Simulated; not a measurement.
**Trial structures of LiTlS2**

LiTlS2 was placed in 3 structures, borrowed from other compounds or built from prototypes, and relaxed with PBEsol and then r2SCAN+rVV10 in a plane-wave code, symmetry kept. Energies are static, from a final single point; gaps are the least over its mesh and special points. Simulated, non-magnetic, generated structures, which need not be known phases.

| start | ends in | volume (Å³/atom) | energy, r2SCAN+rVV10 (meV/atom) | gap, r2SCAN+rVV10 (eV) | shaken (PBEsol) |
| --- | --- | --- | --- | --- | --- |
| ordering on zincblende | P-4m2 | 23.22 | 0 | 1.20 | returns (8 atoms) |
| ordering on zincblende (c) | R3m | 23.27 | 250 | metal | falls 130 meV |
| ordering on zincblende (b) | R3m | 23.40 | 63 | 0.40 | returns (8 atoms) |

Energies count from the lowest cell; the last column tells what a randomly displaced small cell does when relaxed without symmetry, which tests only the distortions that fit it.

Of the symmetric cells the lowest is the one started from ordering on zincblende, which ends in P-4m2 (No. 115), 63 meV an atom below the next (ordering on zincblende (b)). Other structures, not tried here, could lie lower.

The falls are PBEsol's, in meV an atom on the shaken cell's own mesh; a cell that falls isn't a minimum, and its place in the table may change once it distorts.

The cells in order of energy (the first three):
- ordering on zincblende: P-4m2, 23.22 Å³ an atom. Li has 4 S at 2.40 Å; S has 2 Li at 2.40 Å and 2 Tl at 2.54 Å; Tl has 4 S at 2.54 Å.
- ordering on zincblende (b): R3m, 23.40 Å³ an atom. Li has 4 S at 2.39–2.51 Å; Tl has 4 S at 2.41–2.62 Å; S has 3 Li at 2.39 Å and 1 Tl at 2.41 Å; S has 1 Li at 2.51 Å and 3 Tl at 2.62 Å.
- ordering on zincblende (c): R3m, 23.27 Å³ an atom. Around Li lie 4 S at 2.43–2.47 Å; around Li lie 4 S at 2.37–2.47 Å; around Tl lie 4 S at 2.41–2.70 Å; around Tl lie 4 S at 2.55–2.77 Å; around S lie 4 Li at 2.37–2.43 Å; around S lie 1 Tl at 2.41 Å and 3 Li at 2.47 Å; around S lie 4 Tl at 2.70–2.77 Å; around S lie 1 Li at 2.47 Å and 3 Tl at 2.55 Å.

The lowest symmetric cell:
```yaml
crystal:
  lattice:
    - [4.04910, 0.00000, 0.00000]
    - [0.00000, 4.04910, 0.00000]
    - [0.00000, 0.00000, 5.66570]
  atoms:
    - { symbol: Li, position: [0.00000, 0.00000, 0.00000] }
    - { symbol: S, position: [0.00000, 0.50000, 0.22862] }
    - { symbol: Tl, position: [0.50000, 0.50000, 0.50000] }
    - { symbol: S, position: [0.50000, 0.00000, 0.77138] }
```

Spin-orbit coupling is left out; in compounds of Pb, Bi, Tl or Hg it can lower a gap by up to about 1 eV, split its edges or invert the bands.

Wall-clock times with 4 to 8 atoms in the input: r2SCAN+rVV10 single point (3 runs), 18 to 35 s each; r2SCAN+rVV10 relaxation (3 runs), 31 s to 1.8 min each; PBEsol relaxation (6 runs), 11 s to 6.5 min each. They ran on 2 to 4 threads of Arm Neoverse V1 or Arm Neoverse V2. Launch command of the longest: `dft run input.yaml --threads 4 --pin off --max-ram 4608MiB --backend cpu --events-out ev --progress --plain --runs-dir out`. The times give a sense of scale, and aren't a controlled comparison. The hosts were shared, and the program was a development build.
